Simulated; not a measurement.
Method: DFT PBE, scalar-relativistic, plane waves, PAW. Cutoff 420 eV, Γ-centred meshes of about 0.25 Å⁻¹ or finer for metals and 0.3 Å⁻¹ for insulators (2π included), Gaussian smearing. No spin polarisation.

A search over trial structures of Ta₄H₃ gave this relaxed cell.

```
Ta H
1.0
     3.48161    0.00000    0.00000
     0.00000    4.78792    0.00000
     0.00000    0.00000    4.83573
Ta H
4 3
Direct
  0.24671 0.24494 0.75589
  0.75329 0.24494 0.24410
  0.24671 0.75506 0.24410
  0.75329 0.75506 0.75589
  0.50000 0.50000 0.50000
  0.50000 0.50000 0.00000
  0.00000 0.00000 0.50000
```

Task: Does it survive phonon and random-displacement tests?

Result: As far as tested, yes. The phonons on a 2×2×2 q mesh of the computed 7-atom cell show no imaginary mode. (Phonon run: 10×6×6 k mesh, Gaussian smearing of 0.10 eV.) After random moves of the atoms it relaxes back. The optical modes at Γ run from 116 to 1535 cm⁻¹, and the highest mode on the mesh lies at 1546 cm⁻¹. Ta has 3 H at 1.91–1.95 Å and 8 Ta at 2.91–3.04 Å; around H on its first site lie 4 Ta at 1.95 Å and 2 H at 2.42 Å; H on its second site has 4 Ta at 1.91 Å and 2 H at 2.42 Å; around H on its third site lie 4 Ta at 1.91 Å. The phonon run warned that its eigensolver hadn't fully converged.

Spin–orbit coupling, which can matter for Ta, is left out. Phonons of metals hang on the k mesh and the smearing.

Wall time of the runs, where recorded: PBE cell relaxation (7 atoms), 95 s on one thread; PBE phonon run, 13 min on 3 threads. They ran on Intel Xeon Platinum 8488C (Sapphire Rapids). Launch command of the longer: `dft run input.yaml --threads 3 --pin off --max-ram 7680MiB --backend cpu --events-out ev --progress --plain --runs-dir out`. This isn't a like-for-like benchmark. The hosts were shared, and the program was a development build.
